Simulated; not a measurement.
The computed numbers are results of r²SCAN, scalar-relativistic (collinear spin) in a plane-wave PAW code at 500 eV, Γ-centred 8×8×8 mesh, 0.05 eV Gaussian smearing. The datasets are the program's generated set soft_2.

A crystal of composition XNi2, relaxed at this level of theory, gives this pattern between 10° and 80°.

Cu Kα1 powder pattern (kinematic, no thermal factors).
```tsv
2θ (°)	relative intensity
21.81	16
35.99	68
42.48	100
44.47	14
56.86	5
64.70	25
69.16	30
76.32	22
```

**Question.** Which lattice and cell does the pattern come from?

**Answer.** Cubic, space group Fd-3m (No. 227), a = 7.052 Å, b = 7.052 Å, c = 7.052 Å, α = 90.00°, β = 90.00°, γ = 90.00°. The line positions fix the lattice at most, not the space group, and lines under 1 % of the strongest aren't listed; this is the group of the computed cell.

A compound XNi2 has these computed properties.

| Item | Value |
| --- | --- |
| Band gap | zero (metallic) |
| Density of states at the Fermi level | about 1 states/(eV·atom) |
| Magnetic state | ferromagnetic (the only order tried) |
| Site spin moments | X 0.15; Ni 0.26 μB |
| Spin moment of the cell | 1.12 μB |
| Bader charges | X 1.23; Ni -0.62 e |
| f electrons (orthogonalised atomic orbitals) | X 13.65 |
| Formation energy from the elements (0 K, uncorrected) | -0.32 eV/atom |
| Bulk modulus (Birch–Murnaghan) | 120 GPa |

Sites: X on 8a, Ni on 16d.

**Question.** Which element is X?
A. Hf
B. Yb
C. Er
D. Lu

**Answer.** B. X is Yb, so the compound is YbNi2.

The start was a prototype's sites filled with these elements; the Crystallography Open Database holds the compound in this structure.

Without a U the 4f levels of Yb lie too near the Fermi level, so their share of the states there, and what hangs on it, is overstated. Spin–orbit coupling, which matters for such heavy elements, is left out. The run wasn't fully tested for a lower electronic state. Site moments are of spin, integrated over atomic spheres.

Run times: 6 of the runs behind this (inputs of 6 atoms) needed 50 s to 2.5 min of wall time each (median 56 s), on 4 threads of Arm Neoverse V2. Launch command: `dft run input.yaml --threads 4 --pin off --max-ram 7168MiB --backend cpu --events-out ev --progress --plain --runs-dir out`. The hosts were shared, so the times are rough. The program was a development build.
